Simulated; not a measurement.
**Relaxation of VF2, rutile type**

The start is VF2, rutile type, a structure type of another compound, with these elements put in. Where does it settle when we relax cell and atoms, and what is it like there?

Method: DFT, PBE, with U_eff = 6.54 eV on V d, collinear spin, plane waves, PAW.

## Step 1: The cell

It takes space group P4_2/mnm (No. 136, tetragonal). Conventional cell: a = 4.960 Å, b = 4.960 Å, c = 3.261 Å, α = 90.00°, β = 90.00°, γ = 90.00°. Around V (site symmetry mmm) lie 6 F at 2.13 Å. F (site symmetry m2m) has 3 V at 2.13 Å as nearest neighbours.

Structure file:

```
CELL_PARAMETERS angstrom
4.96022 0.00000 0.00000
0.00000 4.96022 0.00000
0.00000 0.00000 3.26061
ATOMIC_POSITIONS crystal
V 0.00000 0.00000 0.00000
V 0.50000 0.50000 0.50000
F 0.30400 0.30400 0.00000
F 0.69600 0.69600 0.00000
F 0.80400 0.19600 0.50000
F 0.19600 0.80400 0.50000
```

The first density is read from a saved solution for the starting cell.

## Step 2: Relaxing

input.yaml reads:

```yaml
crystal:
  lattice:
    - [4.96022087, 0.0, 0.0]
    - [0.0, 4.96022087, 0.0]
    - [0.0, 0.0, 3.2606095]
  atoms:
    - { symbol: V, position: [0.0, 0.0, 0.0], spin: 2.0 }
    - { symbol: V, position: [0.5, 0.5, 0.5], spin: -2.0 }
    - { symbol: F, position: [0.304, 0.304, 0.0] }
    - { symbol: F, position: [0.696, 0.696, 0.0] }
    - { symbol: F, position: [0.804, 0.196, 0.5] }
    - { symbol: F, position: [0.196, 0.804, 0.5] }
kpoints:
  mp_grid: { grid: [5, 5, 7], shift: [0, 0, 0] }
magnetization:
  spin_polarized: true
scf:
  occupations: { method: gaussian, width: 0.0139 }
  lower_state_search: "off"
hamiltonian:
  pseudopotentials: { kind: paw }
  xc: pbe
  hubbard:
    sites: [{ species: V, l: d, u_eff: 6.54 }]
    projectors: all-electron-ortho-atomic
basis:
  ecutwfc: 420
  fft_grid_basis: typed
relax:
  max_steps: 40
  cell: { p_target: 0.0 }
output:
  forces: true
  stress: true
  eigenvalues: true
  bader: true
  populations: true
  elf: true
  write_potential: true
  volumetric_format: npy
  dos:
    e_range: [-12, 8]
    de: 0.05
    projected: { site_lists: { F: [F], V: [V] } }
  write_density: true
checkpoint:
  read: saved_state
```

Command:

```bash
$ dft run input.yaml --threads 2 --pin off --max-ram 4096MiB --backend cpu --events-out ev --progress --plain --runs-dir out
```

The log of the run, shortened:

```text
Warning: checkpoint.read: basis.xc_grid differs: saved 1, current 2 (points along each axis for each point of the dense box; where the key is left out runs that use forces, runs that use the stress, dielectric runs by a finite field, finite-displacement phonons, runs of [...]
Warning: RAYON_NUM_THREADS=2 ignored (pool sized by the plan → 2); use --threads N
V: projections on atomic orbitals take those of the free atom [Ne] 3s2 3p6 3d3 4s2, of charge +0.00 (hamiltonian.pseudopotentials.projection_atoms); the dataset's partial waves leave at most 5.8e-7 of an orbital's norm unspanned inside its sphere
F: projections on atomic orbitals take those of the free atom [He] 2s2 2p5, of charge +0.00 (hamiltonian.pseudopotentials.projection_atoms); the dataset's partial waves leave at most 1.6e-8 of an orbital's norm unspanned inside its sphere
[...]
Pseudopotentials: kind: paw
Pseudopotential: V, paw, valence charge 13, recommended cutoff 420 eV (normal), V.paw
Pseudopotential: F, paw, valence charge 7, recommended cutoff 420 eV (normal), F.paw
Functional definition: PBE
[...]
Crystal: 6 atoms, lattice volume = 80.223 Å³
Basis set: ecut = 420 eV, 1575 PW (Γ), exchange–correlation on 72×72×48 points (8 copies of the dense FFT grid, shifted against one another)
Bands: 35, of which v1, the nominal top of the filled ones, is band 27 counted from 1 (26 counted from 0)
Symmetry: 8 space group operations
Space group: Cmmm (ITA 65), of the structure as read, at distance tolerance 4.3e-5 Å
Magnetic group: BNS 136.498 (UNI 1158), of the structure as read, at distance tolerance 4.3e-5 Å
k-points: 36 of 175
[...]
Starting moments: Σ|m| = 4 μB on 2 of 6 sites; this step starts from the density that it was given
[...]
SCF iter   1: F=—  HF=-9058.731479 eV  |F-HF|=—  |Δ(HF+E_count)|=         —  Δρ=8.36e-3 (↑8.36e-3 ↓8.30e-3)  dr2=8.92e-3  dr2_m=1.95e-2  M=0.000 μB ∫|m|=6.025 μB  β_m=1.00  ethr=1.66e-5  ⟨swp⟩=2.5  Hψ=12855  notcnv=0
[...]
spin=Collinear: Resta preconditioning applied to the charge; magnetization (m = ρ↑ − ρ↓) channel mixes plain (no charge-response kernel on spin).
[...]
spin-set hold released at iteration 8 (site moments contracting): the magnetisation degrees of freedom join the quasi-Newton model from the next iteration; the mixer history was flushed
[...]
relax step   1: F+E_penalty+E_count = -9059.00789265 eV  Δ(F+E_penalty+E_count) = +0.000e0 eV  max|allowed force component| = 2.890e-3 eV/Å  Δτ_max = 0.0000 Å  P = +2.374 GPa  Ω = 80.223 Å³  (10 SCF iters, dr2 threshold 1.00e-7 eV, accepted)
[...]
relax step   2: F+E_penalty+E_count = -9059.02553240 eV  Δ(F+E_penalty+E_count) = -1.764e-2 eV  max|allowed force component| = 2.337e-2 eV/Å  Δτ_max = 0.0133 Å  P = +0.829 GPa  Ω = 81.326 Å³  energy of the carried Pulay correction = -4.206e-3 eV  (9 SCF iters, dr2 threshold 6.00e-7 eV, accepted)
[...]
SCF iter   1: F=—  HF=-9059.025588 eV  |F-HF|=—  |Δ(HF+E_count)|=         —  Δρ=6.38e-4 (↑6.38e-4 ↓6.38e-4)  dr2=1.21e-3  dr2_m=9.52e-5  M=0.000 μB ∫|m|=6.043 μB  β_m=0.30  ethr=2.44e-6  ⟨swp⟩=2.0  Hψ=11136  notcnv=0
```

## Step 3: The output, continued

Output, continued:

```text
preconditioner: auto → Resta (q_TF=auto, 2.545 Å⁻¹)  ε∞=3.9  [insulator: Δε(μ)=4.451 eV  Ē_g=14.747 eV  σ=0.014 eV  W_gap=1.00  n_scr=22 (ndim 8)  ℏωp=25.3 eV  f_vac=0.150  D(μ)=0.00/eV (n_scr^D=0)  ε∞_Penn≈3.9]
spin=Collinear: Resta preconditioning applied to the charge; magnetization (m = ρ↑ − ρ↓) channel mixes plain (no charge-response kernel on spin).
SCF iter   2: F=—  HF=-9059.025421 eV  |F-HF|=—  |Δ(HF+E_count)|=   1.68e-4  Δρ=4.06e-4 (↑4.06e-4 ↓4.06e-4)  dr2=4.92e-4  dr2_m=3.94e-5  M=0.000 μB ∫|m|=6.043 μB  β_m=0.51  ethr=2.25e-6  ⟨swp⟩=2.1  Hψ=3310  notcnv=0
SCF iter   3: F=—  HF=-9059.025339 eV  |F-HF|=—  |Δ(HF+E_count)|=   8.12e-5  Δρ=1.38e-4 (↑1.38e-4 ↓1.38e-4)  dr2=5.93e-5  dr2_m=4.28e-6  M=0.000 μB ∫|m|=6.043 μB  β_m=0.65  ethr=9.12e-7  ⟨swp⟩=2.8  Hψ=4566  notcnv=0
SCF iter   4: F=—  HF=-9059.025338 eV  |F-HF|=—  |Δ(HF+E_count)|=   1.75e-6  Δρ=5.63e-5 (↑5.63e-5 ↓5.63e-5)  dr2=7.40e-6  dr2_m=4.51e-7  M=0.000 μB ∫|m|=6.043 μB  β_m=0.69  ethr=1.10e-7  ⟨swp⟩=2.0  Hψ=3660  notcnv=0
SCF iter   5: F=—  HF=-9059.025340 eV  |F-HF|=—  |Δ(HF+E_count)|=   1.97e-6  Δρ=1.94e-5 (↑1.94e-5 ↓1.94e-5)  dr2=7.66e-7  dr2_m=7.44e-8  M=0.000 μB ∫|m|=6.043 μB  β_m=0.85  ethr=1.37e-8  ⟨swp⟩=2.0  Hψ=3448  notcnv=0
SCF iter   6: F=-9059.025341 eV  HF=-9059.025341 eV  |F-HF|=9.82e-8  |Δ(HF+E_count)|=   1.38e-6  Δρ=9.17e-6 (↑9.16e-6 ↓9.17e-6)  dr2=9.14e-8  dr2_m=2.53e-8  M=0.000 μB ∫|m|=6.043 μB  ethr=1.11e-9  ⟨swp⟩=8.5  Hψ=15321  notcnv=0
SCF 3 converged in 6 iterations: F = -9059.025341 eV  dr2 = 9.14e-8
relax step   3: F+E_penalty+E_count = -9059.02534110 eV  Δ(F+E_penalty+E_count) = +1.913e-4 eV  max|allowed force component| = 7.634e-3 eV/Å  Δτ_max = 0.0005 Å  P = +0.024 GPa  Ω = 81.950 Å³  energy of the carried Pulay correction = -6.587e-3 eV  (6 SCF iters, dr2 threshold 6.00e-7 eV, accepted)
[... 10 lines left out ...]
relax step   4: F+E_penalty+E_count = -9059.02529139 eV  Δ(F+E_penalty+E_count) = +4.970e-5 eV  max|allowed force component| = 1.803e-3 eV/Å  Δτ_max = 0.0007 Å  P = -0.006 GPa  Ω = 81.969 Å³  energy of the carried Pulay correction = -6.659e-3 eV  (5 SCF iters, dr2 threshold 1.47e-8 eV, accepted)
[... 12 lines left out ...]
relax step   5: F+E_penalty+E_count = -9059.03436134 eV  Δ(F+E_penalty+E_count) = -9.070e-3 eV  max|allowed force component| = 1.558e-3 eV/Å  Δτ_max = 0.0000 Å  P = +0.205 GPa  Ω = 81.969 Å³  stress off target by 4.14e-1 GPa  SCF on the basis re-selected at this cell (its energy is not comparable with the rows above)  (7 SCF iters)
[... 11 lines left out ...]
relax step   6: F+E_penalty+E_count = -9059.03402336 eV  Δ(F+E_penalty+E_count) = +3.380e-4 eV  max|allowed force component| = 3.302e-4 eV/Å  Δτ_max = 0.0009 Å  P = +0.011 GPa  Ω = 82.123 Å³  energy of the carried Pulay correction = -5.833e-4 eV  (5 SCF iters, dr2 threshold 4.29e-7 eV, accepted)
[... 11 lines left out ...]
relax step   7: F+E_penalty+E_count = -9059.03463549 eV  Δ(F+E_penalty+E_count) = -6.121e-4 eV  max|allowed force component| = 5.454e-4 eV/Å  Δτ_max = 0.0000 Å  P = +0.017 GPa  Ω = 82.123 Å³  stress off target by 5.38e-2 GPa  SCF on the basis re-selected at this cell (its energy is not comparable with the rows above)  (7 SCF iters)
[... 12 lines left out ...]
relax step   8: F+E_penalty+E_count = -9059.03460621 eV  Δ(F+E_penalty+E_count) = +2.929e-5 eV  max|allowed force component| = 3.241e-4 eV/Å  Δτ_max = 0.0004 Å  P = +0.001 GPa  Ω = 82.133 Å³  energy of the carried Pulay correction = -3.587e-5 eV  (6 SCF iters, dr2 threshold 7.23e-9 eV, accepted)
iter 1 solved again at ethr=1.35e-7 eV; its pass at ethr=3.10e-3 eV (dr2=7.31e-5 eV) is discarded
SCF iter   1: F=—  HF=-9059.034560 eV  |F-HF|=—  |Δ(HF+E_count)|=         —  Δρ=1.65e-6 (↑1.65e-6 ↓1.65e-6)  dr2=1.58e-9  dr2_m=1.96e-10  M=0.000 μB ∫|m|=6.044 μB  β_m=0.30  ethr=1.35e-7  ⟨swp⟩=3.0  Hψ=15322  notcnv=0
eigensolver tolerance schedule: the retry pair's looser diagonalisation over-reported the residual by 46367.69 of it (diagonalisation noise at an unbounded share of the residual, at the tolerance the schedule requests for it); recorded, not acted on — ethr = c·dr2/N_el stays at c = 1.0e-1
spin=Collinear: Resta preconditioning applied to the charge; magnetization (m = ρ↑ − ρ↓) channel mixes plain (no charge-response kernel on spin).
SCF iter   2: F=—  HF=-9059.034556 eV  |F-HF|=—  |Δ(HF+E_count)|=   3.51e-6  Δρ=1.18e-6 (↑1.18e-6 ↓1.18e-6)  dr2=8.14e-10  dr2_m=9.18e-11  M=0.000 μB ∫|m|=6.044 μB  β_m=0.65  ethr=2.92e-12  ⟨swp⟩=3.1  Hψ=5511  notcnv=0
SCF iter   3: F=—  HF=-9059.034556 eV  |F-HF|=—  |Δ(HF+E_count)|=   2.47e-9  Δρ=4.58e-7 (↑4.52e-7 ↓4.58e-7)  dr2=2.96e-10  dr2_m=4.29e-11  M=0.000 μB ∫|m|=6.044 μB  β_m=0.67  ethr=1.51e-12  ⟨swp⟩=2.0  Hψ=3878  notcnv=0
SCF iter   4: F=—  HF=-9059.034556 eV  |F-HF|=—  |Δ(HF+E_count)|=  1.75e-10  Δρ=2.33e-7 (↑2.33e-7 ↓2.32e-7)  dr2=4.76e-11  dr2_m=1.65e-11  M=0.000 μB ∫|m|=6.044 μB  β_m=0.83  ethr=1.00e-12  ⟨swp⟩=4.0  Hψ=11182  notcnv=0
SCF iter   5: F=-9059.034556 eV  HF=-9059.034556 eV  |F-HF|=3.82e-11  |Δ(HF+E_count)|=  1.53e-10  Δρ=1.49e-7 (↑1.49e-7 ↓1.49e-7)  dr2=1.61e-11  dr2_m=6.83e-12  M=0.000 μB ∫|m|=6.044 μB  ethr=1.00e-12  ⟨swp⟩=5.0  Hψ=9693  notcnv=0
SCF 9 converged in 5 iterations: F = -9059.034556 eV  dr2 = 1.61e-11
relax step   9: F+E_penalty+E_count = -9059.03455638 eV  Δ(F+E_penalty+E_count) = +4.983e-5 eV  max|allowed force component| = 3.193e-4 eV/Å  Δτ_max = 0.0000 Å  P = +0.001 GPa  Ω = 82.133 Å³  stress off target by 5.24e-3 GPa  SCF on the basis re-selected at this cell (its energy is not comparable with the rows above)  (5 SCF iters)
basis re-selected at this cell: Δ(F+E_penalty+E_count) = +4.983e-5 eV, ΔP = -0.000 GPa vs the last step (what re-selecting the basis moved, of the pressure what is left beyond the Pulay correction that the steps carried, after the strain that the cell walked since its last selection, with what the two solves' SCF thresholds leave and, on support functions, any second-order correction that the steps lacked; it is no measure of the basis error at this ecutwfc). This SCF's stress stands 5.24e-3 GPa from its target on what of the cell is left free (relax.cell.stress_tol is 5.00e-2 GPa) and its largest allowed force component is 3.19e-4 eV/Å (relax.f_tol is 1.00e-2 eV/Å): within both
SCF converged after 5 iterations
Magnetization: 0.0000 μB (27.0000 up, 27.0000 down)
Absolute magnetization: 6.0403 μB (∫|ρ↑−ρ↓|, with the PAW one-centre terms)
Spin contamination: 3.0050 ħ² per cell (⟨S²⟩ above its minimum at these occupations)
Per-site moments (μB) at R_I (Å): [(2.336796969172435, 0.8845221439699182), (-2.3367969016014336, 0.8845221093205119), (-0.0022801483180933313, 0.8845221439699182), (-0.0022801483180932974, 0.884522143969919), (0.002280148707196441, 0.8845221093205119), (0.0022801487071964183, 0.8845221093205119)]
Free energy (F): -9059.034556 eV
Harris-Foulkes:  -9059.034556 eV  (|F-HF|=3.82e-11)
Internal energy: -9059.034556 eV  (E = F + TS)
E sigma→0 (E₀):  -9059.034556 eV
Fermi energy:    6.864089 eV
--- Per-component energies (eV) ---
  E_band       = -670.472952
  E_kinetic    = 1490.349329
  E_local      = -5125.436694  (includes V_loc(G=0)·N_el)
  E_nonlocal   = 218.148124
  E_hartree    = 2083.575957
  E_xc         = -574.012385
  E_vxc        = -731.260096  (∫ρ·V_xc dr)
  E_hubbard    = 2.262104  (on-site DFT+U / exact-exchange correction)
  E_vhub       = -17.438431  (the Hubbard potential's part of the band-sum identity)
  E_paw        = -3037.047286  (= ΣΔE_a)
  E_vpaw       = -671.995903  (= ΣTr[D̂ρ^β])
  E_aug_tail   = 0.008835  (compensation charges beyond the density's cutoff)
  E_ewald      = -4116.882541
  E_smearing   = -0.000000  (= −TS)
  E_closure    = -0.000000  (closes the sum)
  Σ components = -9059.034556   (vs F -9059.034556, Δ=0.00e0)
--- Forces (eV/Å), atoms counted from 1 ---
  atom   1  V      0.00000000     0.00000000     0.00000000
  atom   2  V     -0.00000000    -0.00000000    -0.00000000
  atom   3  F     -0.00031905    -0.00031905     0.00000000
  atom   4  F      0.00031905     0.00031905    -0.00000000
  atom   5  F     -0.00031934     0.00031934    -0.00000000
  atom   6  F      0.00031934    -0.00031934     0.00000000
  max |Σ_I F_I| component: 8.67e-19 eV/Å
--- Stress (GPa, compression-positive) ---
       -0.001395      -0.000005       0.000000
       -0.000005      -0.001395       0.000000
        0.000000       0.000000       0.005240
  P = ⅓ Tr σ = 0.0008 GPa (0.008 kbar)
--- Band table (eV; the first three rows and the last of 72) ---
  k-point 0 ↑: bands = ["-57.7691", "-55.0609", "-31.6658", "-31.6437", "-31.6411", "-29.0555", "-28.9626", "-28.9162", "-17.3444", "-16.8263", "-16.8051", "-16.7998", "-0.8114", "0.2786", "0.4721", "1.1132", "1.2287", "1.2330", "1.2851", "1.2886", "2.0034", "2.3710", "2.3735", "2.6797", "3.9836", "3.9895", "4.5980", "9.0992", "11.3348", "11.7745", "12.7394", "13.2630", "13.3394", "13.3861", "13.4893"]
  k-point 1 ↑: bands = ["-57.7681", "-55.0606", "-31.6802", "-31.6428", "-31.6377", "-29.0729", "-28.9615", "-28.9112", "-17.2922", "-16.8223", "-16.7988", "-16.7965", "-0.6433", "0.4052", "0.5035", "0.8418", "1.0638", "1.1158", "1.4248", "1.4613", "1.7050", "2.2049", "2.3150", "2.6128", "4.0507", "4.1422", "4.5220", "9.5930", "11.3947", "11.6319", "12.8850", "13.1013", "13.3073", "13.3404", "13.3888"]
  k-point 2 ↑: bands = ["-57.7664", "-55.0589", "-31.7121", "-31.6406", "-31.6303", "-29.1125", "-28.9591", "-28.9003", "-17.1596", "-16.8287", "-16.7905", "-16.7868", "-0.2140", "0.5180", "0.5538", "0.7569", "0.7569", "1.0425", "1.1350", "1.5275", "1.5438", "1.9380", "2.1816", "2.3849", "4.0970", "4.3619", "4.4187", "10.7807", "11.4791", "11.5500", "12.9413", "13.1878", "13.1960", "13.2357", "13.2692"]
  k-point 35 ↓: bands = ["-57.7651", "-55.0568", "-31.7368", "-31.6391", "-31.6245", "-29.1447", "-28.9575", "-28.8920", "-16.9309", "-16.9009", "-16.8076", "-16.7914", "-0.2181", "-0.0708", "0.0810", "0.5944", "1.0935", "1.2693", "1.4313", "1.4886", "1.8594", "2.1128", "2.1982", "2.2979", "4.0419", "4.0594", "4.4709", "11.4135", "11.6991", "12.7972", "13.0419", "13.0783", "13.1920", "13.4474", "14.3685"]
Occupation matrices written to <dir>
--- Relaxed structure (6 steps of the walk, 6 accepted, 3 SCFs on fresh bases) ---
  F+E_penalty+E_count = -9059.03455638 eV   max|allowed force component| = 3.193e-4 eV/Å   (the final SCF, on the basis selected at the relaxed cell)
  cell:  # Å, volume = 82.1333 Å³
    - [4.954280729449138, 1.485196783807657e-7, 0.0]
    - [1.485196783807657e-7, 4.954280729449138, 0.0]
    - [0.0, 0.0, 3.3462486961271893]
  atoms:
    - { symbol: V, position: [5.100186333301034e-20, 9.706875912570987e-35, 0.0] }
    - { symbol: V, position: [0.49999999999999994, 0.49999999999999994, 0.5] }
    - { symbol: F, position: [0.3060477100898618, 0.3060477100898618, 0.0] }
    - { symbol: F, position: [0.693952289910138, 0.693952289910138, 0.0] }
    - { symbol: F, position: [0.8060477164504751, 0.19395228354952476, 0.5] }
    - { symbol: F, position: [0.19395228354952476, 0.8060477164504751, 0.5] }
--- Löwdin populations: 6 sites ---
  site symbol       q [e]    m [muB]
     0      V     11.6654     2.9772
     1      V     11.6654    -2.9772
     2      F      7.6272    -0.0003
     3      F      7.6272    -0.0003
     4      F      7.6272     0.0003
     5      F      7.6272     0.0003
  spilling = 0.002967 (of n_electrons = 54.000000)
--- Bader charges: 6 sites ---
  site symbol  charge [e]  shift [e]    m [muB]
     0      V      1.6697     0.0027     2.7998
     1      V      1.6697     0.0027    -2.7998
     2      F     -0.8349     0.0014    -0.0283
     3      F     -0.8349     0.0014    -0.0283
     4      F     -0.8349     0.0014     0.0283
     5      F     -0.8349     0.0014     0.0283
  estimated error of the sums over rays = 1.4e-4 e
```

Run time: 87 s. Hardware: 2 threads of an Arm CPU, shared host; peak memory 0.49 GiB.

The steps of the relaxation:

| step | energy from step 1 (eV/cell) | largest force component (eV/Å) | pressure (GPa) | volume (Å³) |
| --- | --- | --- | --- | --- |
| 1 | 0.0000 | 0.0029 | 2.37 | 80.22 |
| 2 | -0.0176 | 0.0234 | 0.83 | 81.33 |
| 3 | -0.0174 | 0.0076 | 0.02 | 81.95 |
| 4 | -0.0174 | 0.0018 | -0.01 | 81.97 |
| 5 | -0.0265 | 0.0016 | 0.21 | 81.97 |
| 6 | -0.0261 | 0.0003 | 0.01 | 82.12 |
| 7 | -0.0267 | 0.0005 | 0.02 | 82.12 |
| 8 | -0.0267 | 0.0003 | 0.00 | 82.13 |
| 9 | -0.0267 | 0.0003 | 0.00 | 82.13 |

Step 1 is the start. Steps 5, 7, 9 repeat the geometry before on a plane-wave basis chosen anew for that cell, so the energy can jump there without any move; the table keeps such jumps.

| input's cell | before | after | change |
| --- | --- | --- | --- |
| a (Å) | 4.960 | 4.954 | -0.1 % |
| b (Å) | 4.960 | 4.954 | -0.1 % |
| c (Å) | 3.261 | 3.346 | +2.6 % |
| volume (Å³/atom) | 13.37 | 13.69 | +2.4 % |

The largest move, 0.01 Å, apart from the change of the cell, is shared by several atoms, F5 among them.

## Step 4: Total and projected density of states

States per cell by energy window, from dos.tsv and pdos.tsv (tetrahedra; eV from the Fermi level):

| from | to | total | up | down | F p | V s | V d |
| --- | --- | --- | --- | --- | --- | --- | --- |
| -8.0 | -7.0 | 1.11 | 0.56 | 0.56 | 0.85 | 0.05 | 0.19 |
| -7.0 | -6.0 | 6.29 | 3.14 | 3.14 | 5.29 | 0.20 | 0.73 |
| -6.0 | -5.0 | 10.73 | 5.37 | 5.37 | 9.77 | 0.07 | 0.81 |
| -5.0 | -4.0 | 5.87 | 2.93 | 2.93 | 5.67 | 0.01 | 0.15 |
| -4.0 | -3.0 | 0.00 | 0.00 | 0.00 | 0.00 | 0.00 | 0.00 |
| -3.0 | -2.0 | 6.01 | 3.00 | 3.00 | 1.25 | 0.02 | 4.71 |
| -2.0 | -1.0 | 0.00 | 0.00 | 0.00 | 0.00 | 0.00 | 0.00 |
| -1.0 | 0.0 | 0.00 | 0.00 | 0.00 | 0.00 | 0.00 | 0.00 |
| 0.0 | 1.0 | 0.00 | 0.00 | 0.00 | 0.00 | 0.00 | 0.00 |
| 1.0 | 2.0 | 0.00 | 0.00 | 0.00 | 0.00 | 0.00 | 0.00 |
| 2.0 | 3.0 | 0.07 | 0.04 | 0.04 | 0.00 | 0.06 | 0.00 |
| 3.0 | 4.0 | 0.48 | 0.24 | 0.24 | 0.02 | 0.32 | 0.06 |
| 4.0 | 5.0 | 4.33 | 2.17 | 2.17 | 0.22 | 0.44 | 3.43 |
| 5.0 | 6.0 | 1.95 | 0.97 | 0.97 | 0.09 | 0.51 | 1.12 |

On the mesh the valence top lies at -2.24 eV and the conduction bottom at 2.24 eV on this scale.

## Step 5: Populations, charges, moments

By element, from the tables in the log (a charge is positive for electrons lost): Löwdin charges also hold the electrons that the projection spills.

| element | atoms | Bader charge (e) | Bader volume (Å³) | Löwdin charge (e) | Bader moment, size (μB) |
| --- | --- | --- | --- | --- | --- |
| V | 2 | +1.67 | 11.4 | +1.34 | 2.80 |
| F | 4 | -0.83 | 14.8 | -0.63 | 0.03 |

The Löwdin projection spills 0.3 % of the electrons and depends on the orbitals chosen; where it disagrees with Bader's partition, neither is an observable.

Occupation eigenvalues of the Hubbard shells:

| atom | shell | spin | eigenvalues |
| --- | --- | --- | --- |
| V1 | d | up | 0.08 0.08 1.00 1.00 1.00 |
| V1 | d | down | 0.02 0.02 0.02 0.07 0.07 |
| V2 | d | up | 0.02 0.02 0.02 0.07 0.07 |
| V2 | d | down | 0.08 0.08 1.00 1.00 1.00 |

The main site moments: V1 up, V2 down.

## Step 6: Fields in real space

Maps in the plane spanned by a and b at height 0.500 along c (axes of the input's cell), one cell: a runs left to right (15 points from zero), b bottom to top (15 points), 90° apart. Near the nuclei they are pseudo-fields.

Valence density. Ten steps from '0' (0.02 e/Å³) to '9' (13.90 e/Å³), finer at the low end (step k begins (100^(k/10) - 1)/99 of the way up):
```
134542000000000
247974100000000
259984200000000
147874211100000
024442244210000
001222578621000
000014799841000
000014899741000
000012687522210
000001244224442
100000111247874
200000000248995
200000000147974
100000000024543
112210000001221
```

ELF. Ten even steps from '0' (0.01) to '9' (0.81):
```
169997300000100
499899500000000
698499400000001
599999113100000
379992057410000
035410389841000
000015888973000
000037988851000
000014898301453
300001475029997
500000131199999
610000000499489
400000000599899
100100000379996
014653000035641
```

Atoms within 0.2 Å of the plane, in fractions of a and b: V at (0.50, 0.50), F at (0.81, 0.19), F at (0.19, 0.81).

Scans along the contacts give these minima of the density:

| contact | length (Å) | minimum at (fraction) | density (e/Å³) | ELF |
| --- | --- | --- | --- | --- |
| V1–F3 | 2.144 | 0.47 | 0.299 | 0.03 |

## Step 7: What came out

| quantity | value |
| --- | --- |
| moves | 5 |
| energy gained | 2.8 meV/atom |
| largest move | 0.01 Å (F) |
| space group (0.01 Å), before / after | P4_2/mnm / P4_2/mnm |
| cell | a = 4.954 Å, b = 4.954 Å, c = 3.346 Å, α = 90.00°, β = 90.00°, γ = 90.00° |
| volume | 13.69 Å³/atom (+2.4 %) |
| pressure at the end | 0.00 GPa |
| gap (mesh) | 4.47 eV, indirect |
| least direct gap | 4.50 eV |
| Bader charges | V +1.67, F -0.83 e |
| net moment | 0.00 μB per cell |
| largest moment | 2.80 μB on V (Bader basin) |

The volume grew by 2.4 %, and the largest move of an atom is 0.01 Å apart from the change of the cell; the energy fell by 2.8 meV per atom. The run held to 8 symmetry operations, so a lower structure without them is not ruled out. The levels show a gap of 4.47 eV, with the least direct gap at 4.50 eV; within 0.7 eV of the edges the states project mainly on V d (78 %) and F p (21 %) below and V s (77 %) and F s (17 %) above. V loses most charge (+1.67 e on average) and F gains most (-0.83 e). Spin sits mostly on V (2.80 μB); the arrangement is compensated, with 0.00 μB net per cell.

Caveats: one start, so the state may not be the lowest.
